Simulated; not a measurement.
Level of theory: DFT PBE, scalar-relativistic, plane waves, PAW. Settings: cutoff 420 eV, Γ-centred meshes spaced at most about 0.3 Å⁻¹, and about 0.25 Å⁻¹ or finer for metals (2π included), Gaussian smearing. Spin is collinear in cells that carry moments; the others ran without spin or lost their moments.

Each guess is relaxed in cell and atoms at zero pressure, on a coarse mesh first where it starts far from rest and then on a converged one. The steps can't lower the symmetry of the start, but it can rise. Energies are static (0 K, no zero-point motion).

Two unrelaxed guesses for TiRuO4:

A. (collinear spin from parallel moments)

```cif
data_structure
_symmetry_space_group_name_H-M 'Cmmm'
_symmetry_Int_Tables_number 65
_cell_length_a 6.5490
_cell_length_b 6.5490
_cell_length_c 2.9792
_cell_angle_alpha 90.000
_cell_angle_beta 90.000
_cell_angle_gamma 90.000
_cell_volume 127.78
loop_
_atom_site_label
_atom_site_type_symbol
_atom_site_symmetry_multiplicity
_atom_site_Wyckoff_symbol
_atom_site_fract_x
_atom_site_fract_y
_atom_site_fract_z
_atom_site_occupancy
Ti1 Ti 2 d 0.00000 0.00000 0.50000 1
Ru1 Ru 2 b 0.00000 0.50000 0.00000 1
O1 O 4 h 0.80432 0.50000 0.50000 1
O2 O 4 i 0.00000 0.80432 0.00000 1
```

B. (collinear spin from parallel moments)

```cif
data_structure
_symmetry_space_group_name_H-M 'I-4m2'
_symmetry_Int_Tables_number 119
_cell_length_a 3.7041
_cell_length_b 3.7041
_cell_length_c 9.3131
_cell_angle_alpha 90.000
_cell_angle_beta 90.000
_cell_angle_gamma 90.000
_cell_volume 127.78
loop_
_atom_site_label
_atom_site_type_symbol
_atom_site_symmetry_multiplicity
_atom_site_Wyckoff_symbol
_atom_site_fract_x
_atom_site_fract_y
_atom_site_fract_z
_atom_site_occupancy
Ti1 Ti 2 c 0.00000 0.50000 0.25000 1
Ru1 Ru 2 a 0.00000 0.00000 0.00000 1
O1 O 4 e 0.00000 0.00000 0.20810 1
O2 O 4 f 0.00000 0.50000 0.45810 1
```

**Question.** Do they relax into the same structure? If not, which is lower?

**Answer.** No. A ends lower, by 65 meV/atom. A: Cmmm at 10.6 Å³/atom → Cmmm at 10.8 Å³/atom; B: I-4m2 at 10.6 Å³/atom → I-4m2 at 12.1 Å³/atom. Counting O atoms around Ru and Ti (those within 1.25 times the shortest such distance or 1.15 times the sum of covalent radii, 1.27 where that leaves under three), the end of A and the end of B both have Ti 6, Ru 6. End of A. Conventional cell: a = 6.546 Å, b = 6.661 Å, c = 2.969 Å. Around Ti lie 6 O at 1.96–2.01 Å; around Ru lie 6 O at 1.99–2.00 Å; O on a site of symmetry 2mm is surrounded by 2 Ti at 1.96 Å and 1 Ru at 2.00 Å; 1 more site not described. End of B. Conventional cell: a = 3.780 Å, c = 10.132 Å. Around Ti lie 6 O at 1.95–2.03 Å and 4 Ru at 3.16 Å; around Ru lie 6 O at 1.96–2.06 Å and 4 Ti at 3.16 Å; O on its first site has 2 Ti at 1.95 Å and 1 Ru at 2.06 Å; 1 more site not described.

Ends held by symmetry can be saddle points. The magnetic state reached may not be the lowest. Some structure types and database cells were kept out of the candidates from the start, so a known form may be missing.
